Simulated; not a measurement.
# BaSrO2: energy against volume in PBE, exact exchange and the RPA

The task here is to estimate one member of a computed series from the others.

Program: an electronic-structure code. PBE orbitals, norm-conserving pseudopotentials, plane waves. Computed, not measured; no magnetism was allowed, and the structure may never have been made.

## The system as given

The cell was relaxed beforehand with r2SCAN; volume changes: +0 %, -5 %, +5 %, -10 %, +10 %.

Space group P4/mmm (No. 123), tetragonal; conventional cell a = 3.800 Å, c = 5.368 Å, 19.38 Å³ an atom. Around Sr lie 6 O at 2.68–2.69 Å; around O lie 2 Sr at 2.68 Å and 4 Ba at 2.69 Å; around Ba lie 6 O at 2.68–2.69 Å; around O lie 2 Ba at 2.68 Å and 4 Sr at 2.69 Å.

The structure in full:

```xyz
4
Lattice="3.7996 0.0000 0.0000 0.0000 3.7996 0.0000 0.0000 0.0000 5.3685" Properties=species:S:1:pos:R:3 pbc="T T T"
Sr    0.0000    0.0000    0.0000
O     0.0000    0.0000    2.6842
Ba    1.8998    1.8998    2.6842
O     1.8998    1.8998    0.0000
```

The first run:

Contents of input.yaml:

```yaml
crystal:
  lattice:
    - [3.7995703336, 0.0, 0.0]
    - [0.0, 3.7995703336, 0.0]
    - [0.0, 0.0, 5.3684697691]
  atoms:
    - { symbol: Sr, position: [0.0, 0.0, 0.0] }
    - { symbol: O, position: [0.0, 0.0, 0.5] }
    - { symbol: Ba, position: [0.5, 0.5, 0.5] }
    - { symbol: O, position: [0.5, 0.5, 0.0] }
kpoints:
  mp_grid: { grid: [4, 4, 2] }
hamiltonian:
  xc: pbe
  pseudopotentials: { kind: nc }
scf:
  occupations: { method: fixed }
output:
  rpa_energy:
    ecut_chi_ladder: [153, 171, 190, 211, 231]
    long_wavelength: optical_limit
  write_density: true
  write_potential: true
  elf: true
  volumetric_format: npy
basis:
  ecutwfc: 1240.0
```

Among the steps run: The unscaled cell; Volume -5 %; Volume +5 %; Volume -10 %; Volume +10 %.

One table of the session follows, with a row left open; its other results are not shown here.

Energies in meV/atom from the unscaled cell:

```
volume (Å³/atom)   PBE  exact exchange  EXX+RPA  RPA correlation
          17.438  80.6           118.0     60.7            -57.3
          18.407  23.9            39.5     12.8            -26.7
          19.376   0.0             0.0      0.0              0.0
          20.345     ?               ?        ?                ?
          21.313  21.6             4.6     40.6             36.0
```

Estimate the missing values for volume (Å³/atom) = 20.345.

Worked estimate for «PBE». A straight line through the neighbours (19.376, 0.0) and (21.313, 21.6) gives 0.0 + (21.6 − 0.0) × (20.345 − 19.376) / (21.313 − 19.376) = 10.8; a parabola fitted to 3 rows on both sides gives -0.8.

As computed: PBE: 1.2; exact exchange: -9.3; EXX+RPA: 13.9; RPA correlation: 23.2. In «PBE» the line misses by +9.6 and the parabola by -2.0.

To keep in mind: The curve is too rough to resolve B₀ and B₀′ of EXX+RPA; its minimum, near 19.3 Å³/atom, is a rough guide.

Timing: 5 timed runs behind this (inputs of 4 atoms) needed 5.2 to 8 min of wall time each (median 6.6 min), on one NVIDIA H100 GPU, with 2 threads of AMD EPYC 7R13 (Zen 3). The hosts were shared with other jobs. The program was a development build.
